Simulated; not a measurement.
**InGaN₂ (ordering on wurtzite): the band gap by level of theory**

All numbers come from a PAW code. No magnetic order. The prototype was imposed, so other structures may be more stable.

The cell is an ordered 8-atom cell of InGaN₂ on the wurtzite lattice (P3m1); cell and atoms were relaxed with r2SCAN. It is trigonal, P3m1 (No. 156); a = 3.359 Å, c = 11.012 Å in the conventional setting, 13.45 Å³ an atom. Ga has 4 N at 1.94–2.03 Å; In has 4 N at 2.10–2.15 Å; Ga has 4 N at 1.92–2.03 Å; In has 4 N at 2.11–2.18 Å; N has 4 Ga at 1.94–2.03 Å; N has 4 In at 2.11–2.15 Å; N has 1 Ga at 1.92 Å and 3 In at 2.10 Å; N has 3 Ga at 2.03 Å and 1 In at 2.18 Å.

```cif
data_structure
_symmetry_space_group_name_H-M 'P3m1'
_symmetry_Int_Tables_number 156
_cell_length_a 3.3591
_cell_length_b 3.3591
_cell_length_c 11.0118
_cell_angle_alpha 90.000
_cell_angle_beta 90.000
_cell_angle_gamma 120.000
_cell_volume 107.61
loop_
_atom_site_label
_atom_site_type_symbol
_atom_site_symmetry_multiplicity
_atom_site_Wyckoff_symbol
_atom_site_fract_x
_atom_site_fract_y
_atom_site_fract_z
_atom_site_occupancy
Ga1 Ga 1 b 0.33333 0.66667 0.01151 1
In1 In 1 b 0.33333 0.66667 0.48986 1
Ga2 Ga 1 c 0.66667 0.33333 0.24122 1
In2 In 1 c 0.66667 0.33333 0.76024 1
N1 N 1 b 0.33333 0.66667 0.18812 1
N2 N 1 b 0.33333 0.66667 0.68496 1
N3 N 1 c 0.66667 0.33333 0.41598 1
N4 N 1 c 0.66667 0.33333 0.95811 1
```

Relaxed lattice by functional, symmetry kept:

| functional | k mesh | a (Å) | c (Å) | volume (Å³/atom) |
| --- | --- | --- | --- | --- |
| PBE | 12×12×2 | 3.396 | 11.122 | 13.88 |
| r2SCAN | 12×12×2 | 3.359 | 11.012 | 13.45 |

On this one geometry the levels give:
```csv
level,k mesh,gap (eV),kind,edges,least direct gap (eV)
PBE,12×12×2,0.27,direct,Γ,0.27
PBE+SOC,12×12×2,0.27,direct,Γ,0.27
r2SCAN,12×12×2,0.57,direct,Γ,0.57
HSE06,6×6×2,1.30,direct,Γ,1.30
PBE0,6×6×2,1.95,direct,Γ,1.95
```
PBE, PBE+SOC: smearing of 0.02 eV; the others have fixed occupations.
Wave cutoffs: 420 eV, 500 eV (r2SCAN).

With HSE06 the gap is 1.30 eV and direct, at Γ. Spin-orbit coupling changes the PBE gap by 0.00 eV, to 0.27 eV. With so small a gap spin-orbit coupling can invert the bands, which the size of the gap doesn't show: the edges may have crossed and parted again.

r2SCAN covers 29 % of the step from PBE to HSE06. Spin-orbit coupling moves the least or the direct gap by up to 0.01 eV, so it can be left out where a tenth of an eV counts. All these functionals give a gap of the same kind, direct.

r2SCAN (ground state on 9×9×2): The clamped-ion dielectric constant comes out as 7.02 along x and y, 7.14 along z. Born charges, averaged over directions: Ga +2.74 to +2.89, In +2.75 to +2.87, N -2.86 to -2.78 e. The program notes that the ground state's band table doesn't vouch for all the bands that the response reads.

Only the levels marked +SOC include spin-orbit coupling.

The meshes of the hybrids are coarse, so their gaps aren't converged to the digits shown.

Run times: 8 timed runs behind this (inputs of 8 atoms) needed 9.3 s to 5.5 min of wall time each (median 62 s), on 2 threads of AMD EPYC 7R13 (Zen 3), plus one NVIDIA H100 GPU for 4 of the runs. Of these: PBE band structure, 13 s on 2 threads; r2SCAN single point, 18 s on 2 threads; PBE relaxation, 61 s on 2 threads; HSE06 single point, 62 s on one NVIDIA H100 GPU, with 2 threads; PBE0 single point, 71 s on one NVIDIA H100 GPU, with 2 threads; r2SCAN relaxation, 72 s on 2 threads. The times give a sense of scale, and aren't a controlled comparison. The hosts were shared, and the program was a development build.
